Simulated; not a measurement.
input.yaml

```yaml
crystal:
  lattice:
    - [-2.6100867877, 2.6132347663, 1.443769174]
    - [2.6132347663, -2.6100867877, 1.443769174]
    - [2.6242645432, 2.6242645432, -1.4380036454]
  atoms:
    - { symbol: Ge, position: [0.9997552703, 0.0002447297, 0.0] }
    - { symbol: Ge, position: [0.7502447297, 0.2497552703, 0.5] }
hamiltonian:
  xc: rpbe
  pseudopotentials:
    kind: paw
    paw:
      Ge: "pseudopotentials/Ge.paw"
basis:
  ecutwfc: 420
  fft_grid_basis: typed
kpoints:
  mp_grid: { grid: [14, 14, 10], shift: [0, 0, 0] }
magnetization:
  spin_polarized: false
scf:
  occupations: { method: fermi_dirac, width: 0.1 }
  lower_state_search: "off"
output:
  stress: true
```

Terminal output

```
Engine: dft, aarch64-unknown-linux-gnu
Pseudopotentials: kind: paw
Pseudopotential: Ge, paw, valence charge 14, recommended cutoff 420 eV (normal) 
Functional definition: RPBE
  parameter kappa = 0.804
  parameter beta = 0.06672455060314922
  exchange = rpbe_x(kappa = kappa, mu = beta*pi^2/3)
  correlation = pbe_c(beta = beta)
Crystal: 2 atoms, lattice volume = 39.604 Å³
Basis set: ecut = 420 eV, 781 PW (Γ)
Bands: 18, of which v1, the nominal top of the filled ones, is band 14 counted from 1 (13 counted from 0)
Symmetry: 4 space group operations
Space group: C2/c (ITA 15), of the structure as read, at distance tolerance 3.4e-5 Å
k-points: 534 of 1960
Non-local potential: Ge, projectors of the file, l = 0: 2, l = 1: 2, l = 2: 3, l = 3: 1
PAW form: soft (Blöchl's): semilocal exchange-correlation on the pseudo side does not see the compensation charge
PAW frozen core: Ge, regenerated for the run's functional, and the local potential with it (the file was generated under x = pbe(κ = 0.804, μ = 0.2195149727645171), c = pbe(β = 0.06672455060314922))
PAW one-centre angular grid: Ge, 590 points (default); XC on 64 Gauss nodes
Initial density: superposition of atomic densities (neutral atoms: chi_scale 0, normalization atom), corrected by the library's trained network
Initial wavefunctions: pseudopotential atomic-orbital guess
Functional: x = rpbe, c = pbe(β = 0.06672455060314922)
SCF iter   1: F=—  HF=-8600.917404 eV  |F-HF|=—  |Δ(HF+E_count)|=         —  Δρ=2.98e-3  dr2=1.59e-3  ethr=1.77e-3  ⟨swp⟩=5.1  Hψ=39407  notcnv=0
SCF iter   2: F=—  HF=-8600.916560 eV  |F-HF|=—  |Δ(HF+E_count)|=   8.44e-4  Δρ=1.41e-3  dr2=7.18e-4  ethr=5.68e-6  ⟨swp⟩=2.0  Hψ=21179  notcnv=0
SCF iter   3: F=—  HF=-8600.916507 eV  |F-HF|=—  |Δ(HF+E_count)|=   5.23e-5  Δρ=8.83e-4  dr2=2.86e-4  ethr=2.56e-6  ⟨swp⟩=1.0  Hψ=9612  notcnv=0
SCF iter   4: F=—  HF=-8600.916461 eV  |F-HF|=—  |Δ(HF+E_count)|=   4.65e-5  Δρ=1.20e-4  dr2=4.86e-6  ethr=1.02e-6  ⟨swp⟩=2.0  Hψ=11737  notcnv=0
SCF iter   5: F=—  HF=-8600.916463 eV  |F-HF|=—  |Δ(HF+E_count)|=   2.16e-6  Δρ=3.19e-5  dr2=2.97e-7  ethr=1.73e-8  ⟨swp⟩=2.0  Hψ=17122  notcnv=0
SCF iter   6: F=-8600.916463 eV  HF=-8600.916463 eV  |F-HF|=8.27e-9  |Δ(HF+E_count)|=   1.09e-7  Δρ=6.92e-6  dr2=1.53e-8  ethr=3.57e-10  ⟨swp⟩=4.0  Hψ=34394  notcnv=0
SCF 1 converged in 6 iterations: F = -8600.916463 eV  dr2 = 1.53e-8
SCF converged after 6 iterations
Free energy (F): -8600.916463 eV
Harris-Foulkes:  -8600.916463 eV  (|F-HF|=8.27e-9)
Internal energy: -8600.887057 eV  (E = F + TS)
E sigma→0 (E₀):  -8600.901760 eV
Entropy (-TS):   -0.029406 eV (-14.703 meV/atom)
Fermi energy:    10.284715 eV
--- Per-component energies (eV) ---
  E_band       = -244.616092
  E_kinetic    = 219.633137
  E_local      = -4393.079123  (includes V_loc(G=0)·N_el)
  E_nonlocal   = 831.386158
  E_hartree    = 1919.678545
  E_xc         = -150.575438
  E_vxc        = -127.894156  (∫ρ·V_xc dr)
  E_paw        = -4045.902073  (= ΣΔE_a)
  E_vpaw       = -614.015484  (= ΣTr[D̂ρ^β])
  E_aug_tail   = 0.000765  (compensation charges beyond the density's cutoff)
  E_ewald      = -2981.665215
  E_core_change = -0.363813  (= ΣΔE_core)
  E_smearing   = -0.029406  (= −TS)
  E_closure    = 0.000000  (closes the sum)
  Σ components = -8600.916463   (vs F -8600.916463, Δ=0.00e0)
--- Stress (GPa, compression-positive) ---
       -0.137779      -0.344870      -0.035663
       -0.344870      -0.137779      -0.035663
       -0.035663      -0.035663       0.255325
  P = ⅓ Tr σ = -0.0067 GPa (-0.067 kbar)
```

Run time: the RPBE equation of state behind this (2 atoms in its input) took 7.6 s on 2 threads (processor not recorded). The program was a development build.
